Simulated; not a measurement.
# What a trial cell of GaGeSe relaxes into

Computed with an electronic-structure code, DFT PBE, scalar-relativistic, plane waves, PAW. Cutoff 420 eV, Γ-centred k mesh, Gaussian smearing, no spin polarisation in the final step.

The start puts GaGeSe on the sites of a reported YClO cell (P4/nmm, No. 129), with Ga in place of Y, Ge in place of Cl, Se in place of O, at a guessed volume.

```
CELL_PARAMETERS angstrom
4.03797 0.00000 0.00000
0.00000 4.03797 0.00000
0.00000 0.00000 6.82514
ATOMIC_POSITIONS crystal
Ga 0.00000 0.50000 0.18000
Ga 0.50000 0.00000 0.82000
Ge 0.00000 0.50000 0.64000
Ge 0.50000 0.00000 0.36000
Se 0.00000 0.00000 0.00000
Se 0.50000 0.50000 0.00000
```

Cell and atoms relax at zero pressure; the relaxation can't lower the symmetry of the start. After a coarse first stage the cell is made exact in the group found at 0.06 Å.

Energies over the elements count from the elements' standard structures at the same level, with no empirical corrections.

Problem. Describe the relaxed structure.

Solution. It keeps P4/nmm (No. 129), but not the shape of the type it started on. Conventional cell: a = 4.416 Å, c = 7.853 Å. Ga is coordinated by 1 Ge at 2.51 Å and 4 Se at 2.64 Å; around Ge lie 1 Ga at 2.51 Å and 4 Ge at 3.12 Å; Se has 4 Ga at 2.64 Å and 4 Se at 3.12 Å.

```cif
data_structure
_symmetry_space_group_name_H-M 'P4/nmm:1'
_symmetry_Int_Tables_number 129
_cell_length_a 4.4156
_cell_length_b 4.4156
_cell_length_c 7.8530
_cell_angle_alpha 90.000
_cell_angle_beta 90.000
_cell_angle_gamma 90.000
_cell_volume 153.11
loop_
_atom_site_label
_atom_site_type_symbol
_atom_site_symmetry_multiplicity
_atom_site_Wyckoff_symbol
_atom_site_fract_x
_atom_site_fract_y
_atom_site_fract_z
_atom_site_occupancy
Ga1 Ga 2 c 0.00000 0.50000 0.18373 1
Ge1 Ge 2 c 0.00000 0.50000 0.50284 1
Se1 Se 2 a 0.00000 0.00000 0.00000 1
```

Problem. What are its volume, energy, density and gap?

Solution. The volume per atom is 25.52 Å³ and the density is 4.80 g/cm³. The energy over the elements is 0.10 eV/atom. The gap on the 8×8×6 mesh is 0 eV (a metal).

The final run used a 8×8×6 mesh on its 6-atom cell and 0.10 eV smearing. The k mesh leaves about 4 meV/atom of noise in metals. Symmetry constrained the relaxation, so the result can be a saddle point.

Cost: 3 runs of about 5.6 core-minutes in all, on Arm Neoverse V1 (shared hosts).